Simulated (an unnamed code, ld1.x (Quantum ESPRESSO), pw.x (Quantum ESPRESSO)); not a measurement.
## Equation-of-state test of one RRKJ potential (boron)

- Element: boron (B)
- Generator: ld1.x (Quantum ESPRESSO) 7.5
- Type: norm-conserving RRKJ (Kleinman–Bylander form)
- Functional: PBE
- Relativity: scalar-relativistic
- Frozen core: [He]
- Valence charge: 3
- Reference configuration: 2s1.5 2p1.5
- Partial waves: 2p (bound): rc 2.80 bohr; 2s (bound): rc 1.65 bohr
- Local potential: the s channel
- Core correction: none

Atomic tests: cutoffs needed: 18 Ry and 40 Ry (the cutoffs (Ry, on a coarse ladder) from which the occupation-weighted sum of valence levels, in a spherical-Bessel basis at the reference potential, stays within 10 and 1 mRy of its value at 400 Ry); ghost test: no extra level below or beside the all-electron valence levels (p, s, d, f tested) (spherical-Bessel basis up to 400 Ry, 20 bohr box); largest excitation error: +398 meV (all-electron minus pseudo) for 2s1 2p0, out of 7 test configurations.

Crystal test: fcc B in pw.x 7.5, no spin, 18³ k-points, Fermi–Dirac smearing 0.01 Ry, cutoffs 50/200 Ry. The reference is all-electron LAPW (unnamed code) with the same functional, mesh and smearing; V0 and B0 come from Birch–Murnaghan fits to the pressures at five volumes. Errors are pseudo minus all-electron; Δ is the rms difference of the E(V) curves that follow from these fits, minima aligned, over ±6 % about the mean V0. Mesh and smearing are coarse, so the numbers serve the comparison and aren't converged zero-temperature values; the lattice is a test structure that the element need not adopt.

All-electron: a0 = 2.867 Å (V0 = 5.89 Å³/atom), B0 = 270.8 GPa.

Question: How far does the potential miss the all-electron equation of state?

Answer: mean pressure error (GPa): -8.51; a0 (Å): 2.830; a0 error (%): -1.26; B0 error (%): -14.2; Δ (meV/atom): 12.6. The largest radius (2.80 bohr) exceeds half the bond length (1.92 bohr), so the spheres overlap, which is one possible source of error among others. This is a poor potential for the solid.

```tsv
V (Å³/atom)	P all-electron (GPa)	P pseudo (GPa)
5.603	14.83	2.76
5.751	6.76	-3.25
5.898	-0.40	-8.65
6.045	-6.74	-13.49
6.193	-12.37	-17.83
```

Question: At the middle volume, how do free energy and pressure move when the wave cutoff is lowered (ecutrho kept at four times it)?

Answer:

| cutoff (Ry) | shift of F (meV/atom) | shift of P (GPa) |
| --- | --- | --- |
| 22 | +24.5 | -0.24 |
| 30 | +16.6 | +0.24 |
| 40 | +7.7 | -0.43 |

Input at the middle volume:

```
&control
  calculation='scf', prefix='x', pseudo_dir='./', outdir='./tmp', tstress=.true., disk_io='none'
/
&system
  ibrav=0, nat=1, ntyp=1, ecutwfc=50, ecutrho=200, nbnd=8,
  occupations='smearing', smearing='fd', degauss=0.01
/
&electrons
  conv_thr=1e-09, mixing_beta=0.4, electron_maxstep=70
/
ATOMIC_SPECIES
B 1.0 B.UPF
CELL_PARAMETERS angstrom
  0.00000000 1.43403007 1.43403007
  1.43403007 0.00000000 1.43403007
  1.43403007 1.43403007 0.00000000
ATOMIC_POSITIONS crystal
B 0.0000 0.0000 0.0000
K_POINTS automatic
18 18 18 0 0 0
```

```bash
pw.x < B.scf.in > B.scf.out
```

Lines of the output:

```
Message from routine setup:
     using ibrav=0 with symmetry is DISCOURAGED, use correct ibrav instead
     lattice parameter (alat)  =       3.8324  a.u.
     unit-cell volume          =      39.8017 (a.u.)^3
     number of electrons       =         3.00
     number of Kohn-Sham states=            8
     kinetic-energy cutoff     =      50.0000  Ry
     charge density cutoff     =     200.0000  Ry
     scf convergence threshold =      1.0E-09
     Exchange-correlation= PBE
     number of k points=   195  Fermi-Dirac smearing, width (Ry)=  0.0100
     iteration #  1     ecut=    50.00 Ry     beta= 0.40
     total energy              =      -5.52695966 Ry
     estimated scf accuracy    <       0.00286230 Ry
     iteration #  2     ecut=    50.00 Ry     beta= 0.40
     total energy              =      -5.52734557 Ry
     estimated scf accuracy    <       0.00102280 Ry
     iteration #  3     ecut=    50.00 Ry     beta= 0.40
     total energy              =      -5.52737320 Ry
     estimated scf accuracy    <       0.00000069 Ry
     iteration #  4     ecut=    50.00 Ry     beta= 0.40
     total energy              =      -5.52737348 Ry
     estimated scf accuracy    <       0.00000021 Ry
     iteration #  5     ecut=    50.00 Ry     beta= 0.40
     the Fermi energy is    14.5742 ev
!    total energy              =      -5.52737349 Ry
     estimated scf accuracy    <          6.2E-11 Ry
     smearing contrib. (-TS)   =      -0.00093011 Ry
     The total energy is F=E-TS. E is the sum of the following terms:
     one-electron contribution =       4.26909117 Ry
     hartree contribution      =       0.01366814 Ry
     xc contribution           =      -2.19574977 Ry
     ewald contribution        =      -7.61345291 Ry
     convergence has been achieved in   5 iterations
          total   stress  (Ry/bohr**3)                   (kbar)     P=      -86.51
     Message from routine punch:
     Nothing written, as per user request (disk_io='none')
```

The run at the middle volume (195 k-points, 5 iterations) took about 3.8 s on one core of a shared host (Neoverse-V1, 32 threads, 247 GiB, load 8).
